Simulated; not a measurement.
Level of theory: DFT PBE, scalar-relativistic, plane waves, PAW, and for the lanthanide a 4f-in-core norm-conserving potential. All cells share a 690 eV cutoff and Γ-centred k meshes spaced at most about 0.3 Å⁻¹ (about 0.25 or finer for metals, 2π included). No spin polarisation.

Temperature and zero-point effects are left out.

Question: Order these relaxed structures of HoS₄ by energy, lowest first, with the energy over the lowest of them.
A.

```xyz
5
Lattice="4.2808 0.0000 0.0000 -2.1404 3.7073 0.0000 0.0000 0.0000 9.3483" Properties=species:S:1:pos:R:3 pbc="T T T"
Ho    0.0000    0.0000    4.6742
S     0.0000    0.0000    7.2181
S     0.0000    0.0000    2.1302
S     0.0000    2.4715    3.0058
S     2.1404    1.2358    6.3425
```

B.

```xyz
5
Lattice="4.8334 0.0000 0.0000 -2.4167 4.1858 0.0000 0.0000 0.0000 7.3021" Properties=species:S:1:pos:R:3 pbc="T T T"
Ho    0.0000    0.0000    3.6511
S     0.0000    2.7905    3.6511
S     2.4167    1.3953    3.6511
S     0.0000    0.0000    6.3383
S     0.0000    0.0000    0.9639
```

C.

```xyz
5
Lattice="4.8338 0.0000 0.0000 0.0000 4.8338 0.0000 0.0000 0.0000 4.8338" Properties=species:S:1:pos:R:3 pbc="T T T"
Ho    0.0000    0.0000    0.0000
S     1.4929    1.4929    1.4929
S     3.3409    3.3409    1.4929
S     1.4929    3.3409    3.3409
S     3.3409    1.4929    3.3409
```

Answer: B (0 meV/atom), A (180 meV/atom), C (462 meV/atom). Forms: B P6/mmm; A P-3m1; C P-43m. Counting S atoms around Ho (those within 1.25 times the shortest such distance or 1.15 times the sum of covalent radii, 1.27 where that leaves under three; a plus sign parts nearer from farther groups): B has Ho 8; A has Ho 2+6; C has Ho 4. B holds S–S pairs (shortest 1.93 Å) (bonds between like non-metal atoms; other contacts aren't counted). All come from invented guesses.

Weakly bound directions are ill-defined at this level, which has no dispersion term (P-3m1), and this can change margins and order among such cells. In P6/mmm, P-3m1, P-43m an odd number of valence electrons (the lanthanide is held trivalent, its 4f shell in the core) allows no gap without spin; another valence of the lanthanide, a larger cell or a magnetic state could open one. Cells relaxed within their symmetry can be saddle points. Some types were kept out of the candidates beforehand, so the set may lack a known form.

The lanthanide is trivalent by construction, without f bands, f moments or other valences.
